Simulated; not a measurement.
Computed with DFT PBE, scalar-relativistic, plane waves, PAW. All cells share a 420 eV cutoff and Γ-centred k meshes spaced about 0.3 Å⁻¹ or finer (0.25 for metals, 2π included). No spin polarisation in the final relaxations.

Temperature and zero-point effects are left out. All come from trial cells, and lower structures may exist.

Question: Order these relaxed structures of La₂TaO₅ by energy, lowest first, with the energy over the lowest of them.
A.

```xyz
8
Lattice="-1.9543 1.9543 7.8415 1.9543 -1.9543 7.8415 1.9543 1.9543 -7.8415" Properties=species:S:1:pos:R:3 pbc="T T T"
La    0.0000    0.0000    5.3326
La    0.0000    0.0000   10.3505
Ta    0.0000    0.0000    0.0000
O     0.0000    1.9543    0.0362
O     0.0000    1.9543    7.8053
O     0.0000    0.0000   13.6866
O     0.0000    0.0000    1.9964
O     1.9543    0.0000    3.9208
```

B.

```xyz
16
Lattice="2.0391 -6.1085 0.0000 2.0391 6.1085 0.0000 0.0000 0.0000 11.0107" Properties=species:S:1:pos:R:3 pbc="T T T"
La    2.0391    4.4197   10.1409
La    2.0391    4.4197    6.3752
La    2.0391   -4.4197    4.6356
La    2.0391   -4.4197    0.8698
Ta    2.0391   -4.0808    8.2581
Ta    2.0391    4.0808    2.7527
O     2.0391   -5.4431    9.6652
O     2.0391   -5.4431    6.8509
O     2.0391   -2.8081    9.9857
O     2.0391   -2.8081    6.5304
O     2.0391    5.4431    4.1598
O     2.0391    5.4431    1.3456
O     2.0391    2.8081    4.4804
O     2.0391    2.8081    1.0250
O     2.0391    2.4312    8.2581
O     2.0391   -2.4312    2.7527
```

C.

```xyz
16
Lattice="-4.5234 4.5234 3.0964 4.5234 -4.5234 3.0964 4.5234 4.5234 -3.0964" Properties=species:S:1:pos:R:3 pbc="T T T"
La    1.5738    5.5380    0.0000
La    2.9496   -1.0145    3.0964
La    1.0145    2.9496    3.0964
La    3.5089    1.5738    0.0000
Ta    0.0000    0.0000    4.7930
Ta    0.0000    0.0000    1.3997
O     2.7974    3.6764    1.4133
O     1.7260    0.8471    4.5097
O    -0.8471    1.7260    4.5097
O     5.3705    2.7974    1.4133
O     2.7974    3.6764   -1.4133
O     1.7260    0.8471    1.6831
O    -0.8471    1.7260    1.6831
O     5.3705    2.7974   -1.4133
O     0.0000    4.5234    1.5482
O     4.5234    0.0000    1.5482
```

Answer: C (0 meV/atom), B (129 meV/atom), A (212 meV/atom). Forms: C I4/m; B Cmcm; A I-4m2. Counting O atoms around La and Ta (those within 1.25 times the shortest such distance or 1.15 times the sum of covalent radii, 1.27 where that leaves under three; a plus sign parts nearer from farther groups): C has La 8, Ta 4; B has La 5+1, Ta 6; A has La 2+4, Ta 6.

Spin–orbit coupling, which can matter for Ta, is left out. In I-4m2 an odd number of electrons in the primitive cell allows no gap without spin; a larger cell or a magnetic state could open one. A magnetic state wasn't ruled out in cells without spin, among them Cmcm. Cells relaxed within their symmetry can be saddle points. Some structure types and database cells were kept out of the candidates from the start, so a known form may be missing.

Run times: 6 of the runs behind this (PBE cell relaxation; inputs of 8 to 16 atoms) took 1.8 to 20 min of wall time each (median 5.1 min), on one thread of Intel Xeon Platinum 8259CL (Skylake/Cascade Lake). Launch command: `dft run input.yaml --threads 1 --pin off --max-ram 2560MiB --backend cpu --events-out ev --progress --plain --runs-dir out`. The hosts were shared, so the times are rough. The program was a development build.
